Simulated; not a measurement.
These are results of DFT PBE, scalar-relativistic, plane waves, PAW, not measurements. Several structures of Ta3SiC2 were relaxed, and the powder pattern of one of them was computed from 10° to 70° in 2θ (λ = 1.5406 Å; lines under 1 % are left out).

Cu Kα1 powder pattern (kinematic, no thermal factors).
2θ (°) (relative intensity): 17.86 (47), 29.75 (42), 31.19 (8), 34.91 (28), 36.17 (100), 43.65 (20), 47.51 (83), 48.49 (7), 55.51 (2), 57.94 (14), 61.79 (8), 64.25 (6), 64.88 (3), 65.05 (21), 68.06 (3)

Question: Which structure gives it?
1.

Space group P4/mmm (No. 123). a = 2.825 Å, b = 2.825 Å, c = 9.431 Å, α = 90.00°, β = 90.00°, γ = 90.00°
| atom | site | symmetry | x | y | z |
| --- | --- | --- | --- | --- | --- |
| Ta | 2h | 4mm | 0.5000 | 0.5000 | 0.2148 |
| Ta | 1d | 4/mmm | 0.5000 | 0.5000 | 0.5000 |
| Si | 1a | 4/mmm | 0.0000 | 0.0000 | 0.0000 |
| C | 2g | 4mm | 0.0000 | 0.0000 | 0.3450 |

2.

Space group Cmmm (No. 65). a = 4.492 Å, b = 14.357 Å, c = 2.997 Å, α = 90.00°, β = 90.00°, γ = 90.00°
```
atom  site  symmetry       x       y       z
  Ta    4i       m2m  0.5000  0.3181  0.0000
  Ta    2d       mmm  0.0000  0.0000  0.5000
  Si    2b       mmm  0.5000  0.0000  0.0000
   C    4f     ..2/m  0.2500  0.2500  0.5000
```

3.

Space group P6/mmm (No. 191). a = 5.730 Å, b = 5.730 Å, c = 3.000 Å, α = 90.00°, β = 90.00°, γ = 120.00°
```csv
atom,site,symmetry,x,y,z
Ta,3g,mmm,0.5000,0.0000,0.5000
Si,1a,6/mmm,0.0000,0.0000,0.0000
C,2c,-6m2,0.3333,0.6667,0.0000
```

Answer: 3. Its strongest line, at 2θ = 36.17°, has d = λ/(2 sin θ) = 2.481 Å and is the (2 0 0) reflection of the conventional P6/mmm cell with a = 5.730 Å, c = 3.000 Å. The others have their strongest lines at 31.6° (1); 40.8° (2).

The cells needn't be stable.
